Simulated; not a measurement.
Computed with DFT PBE, scalar-relativistic, plane waves, PAW. Cutoff 420 eV, Γ-centred meshes of about 0.25 Å⁻¹ or finer for metals and 0.3 Å⁻¹ for insulators (2π included), Gaussian smearing. No spin polarisation.

A search over trial structures of Y2Be2Te3S2 gave this relaxed cell.

```
Y Be Te S
1.0
    -2.79161    2.79161    6.91428
     2.79161   -2.79161    6.91428
     2.79161    2.79161   -6.91428
Y Be Te S
2 2 3 2
Cartesian
  0.0000 2.7916 0.0000
  2.7916 0.0000 0.0000
  0.0000 0.0000 3.3530
  0.0000 0.0000 10.4756
  2.7916 0.0000 3.4571
  0.0000 2.7916 3.4571
  0.0000 0.0000 6.9143
  0.0000 0.0000 12.4720
  0.0000 0.0000 1.3566
```

Wave vectors count in units of this cell's reciprocal vectors.

**Question.** Is it a true minimum?

**Answer.** No. The phonons at Γ go imaginary, to 258i cm⁻¹ at q = (0.00, 0.00, 0.00). (Phonon run: 8×8×8 k mesh, Gaussian smearing of 0.10 eV.) With atoms moved at random and symmetry off, it falls by 309 meV/atom into P1 (No. 1). Conventional cell: a = 5.828 Å, b = 7.309 Å, c = 7.563 Å, α = 90.7°, β = 107.2°, γ = 113.1°. Y on its first site is surrounded by 1 S at 2.59 Å, 2 S at 2.91–2.98 Å, 1 Te at 2.94 Å, 2 Te at 3.17–3.28 Å and 1 Be at 3.37 Å; Be on its first site has 1 S at 1.98 Å, 2 Te at 2.39–2.42 Å, 1 Be at 2.68 Å and 1 Y at 3.24 Å; Te on its first site is surrounded by 2 Be at 2.38–2.42 Å and 2 Y at 3.11–3.17 Å; S on its first site is surrounded by 1 Be at 2.00 Å and 3 Y at 2.78–2.98 Å; 5 more sites not described.

```xyz
9
Lattice="5.8278 0.0000 0.0000 -2.8655 6.7235 0.0000 -2.2416 -1.0620 7.1444" Properties=species:S:1:pos:R:3 pbc="T T T"
Y    -3.4765    5.2823    6.1286
Y     1.6420    3.5432    0.1698
Be    1.1064    1.8588    2.8908
Be   -0.0948    3.6385    4.4998
Te    1.8463    4.1443    3.2103
Te   -0.7139    1.3027    4.3420
Te   -1.2720    3.6708    0.2165
S    -0.5985    4.9085    5.9552
S     1.5782    1.0206    1.1646
```

These runs have no spin–orbit coupling, which can matter for Te. Phonons of metals hang on the k mesh and the smearing.

Wall time of the runs, where recorded: PBE cell relaxation (2 runs, 9 atoms), 4.4 to 7.8 min each on 1 to 4 threads; PBE phonon run, 25 min on 3 threads. They ran on Arm Neoverse N1. Launch command of the longest: `dft run input.yaml --threads 3 --pin off --max-ram 7680MiB --backend cpu --events-out ev --progress --plain --runs-dir out`. The times give a sense of scale, and aren't a controlled comparison. The hosts were shared, so the times are rough. The program was a development build.
